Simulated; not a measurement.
BAs: computed properties

Level of theory: DFT PBE, scalar-relativistic, plane waves, PAW.

Settings: cutoff 420 eV, Γ-centred mesh 14×14×8 on the computed 4-atom cell, Gaussian smearing of 0.10 eV; no spin polarisation.

The structure is relaxed at this level of theory with its symmetry kept, and needn't be the ground state of this composition.

```cif
data_structure
_symmetry_space_group_name_H-M 'P4/nmm:1'
_symmetry_Int_Tables_number 129
_cell_length_a 3.3220
_cell_length_b 3.3220
_cell_length_c 7.2789
_cell_angle_alpha 90.000
_cell_angle_beta 90.000
_cell_angle_gamma 90.000
_cell_volume 80.33
loop_
_atom_site_label
_atom_site_type_symbol
_atom_site_symmetry_multiplicity
_atom_site_Wyckoff_symbol
_atom_site_fract_x
_atom_site_fract_y
_atom_site_fract_z
_atom_site_occupancy
B1 B 2 a 0.50000 0.50000 0.00000 1
As1 As 2 c 0.00000 0.50000 0.19131 1
```

| Item | Value |
| --- | --- |
| Space group | P4/nmm (No. 129) |
| Volume per atom | 20.08 Å³ |
| Formation energy from the elements' standard states (uncorrected) | +0.577 eV/atom |
| Kohn–Sham band gap | none (metal) |
| Density of states at the Fermi level | 0.3 states/eV per cell |
| Orbital (Löwdin) character within 0.5 eV of the Fermi level | As 4p 45 %, B 2s 26 %, B 2p 24 % |
| Bader charge by site (e) | B (2 in the cell) 0.04, As (2 in the cell) -0.04 |

The cell holds layers, chains or molecules and no dispersion correction was added, so their binding is poorly described.

The cell was found from a structure generator's guess, not taken from experiment. Löwdin shares on free-atom orbitals overweight diffuse shells.

Wall time of the runs with 4 atoms in the input, where recorded: PBE single point, 86 s; PBE cell relaxation, 3.1 min. They ran on one thread of Arm Neoverse V1. Launch command: `dft run input.yaml --threads 1 --pin off --max-ram 2048MiB --backend cpu --events-out ev --progress --plain --runs-dir out`. The times give a sense of scale, and aren't a controlled comparison. The hosts were shared with other jobs. The program was a development build.
